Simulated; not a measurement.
## YbSiPd, a known structure type with other elements, at an estimated volume

```xyz
6
Lattice="-2.1431 3.4230 3.6906 4.2861 0.0000 0.0000 2.1431 3.4230 -3.6906" Properties=species:S:1:pos:R:3 pbc="T T T"
Si    2.1431    5.5794   -1.1736
Si    2.1431    1.2665   -1.1736
Pd    0.0000    1.5184    0.0421
Pd    0.0000    5.3275    0.0421
Yb    2.1431    3.4230    1.0119
Yb    4.2861    3.4230   -2.1575
```

Single point with r2SCAN, no spin polarisation. Cutoff 500 eV, PAW datasets, 5×5×5 Γ-centred k mesh, fermi-dirac filling (width 0.1 eV).

(1) Metal or insulator?

(2) Is the cell too large or too small?

(3) Which atom feels the largest force, and which way?

(4) Give the Bader charges.

Origin: a known structure type with other elements, at an estimated volume, so it need not be a known compound. Caveats: no spin polarisation, so a magnetic state may lie lower; the k mesh is coarse if the cell is a metal; f levels without a U or exact exchange are poorly placed.

## Answers

(1) It is a metal, with about 4.8 states/eV a cell as the mean within 0.25 eV of the Fermi level, mostly Yb f (54 %), Si p (18 %) and Yb d (14 %).

(2) The pressure is 3.1 GPa (compression positive), so with the atoms held at these fractions the cell would first expand.

(3) The largest is on Yb5: 0.36 eV/Å, components (0.00, 0.00, -0.36). It makes 121° with the line to a nearest neighbour, Si1 at 2.91 Å.

(4) Bader charges in e: Yb +1.45, Si -0.39, Pd -1.05. In the mean Yb gives up most and Pd takes most.

Cost: the run behind this (6 atoms in its input) took 2 min (wall time) on one thread (processor not recorded). The program was a development build.
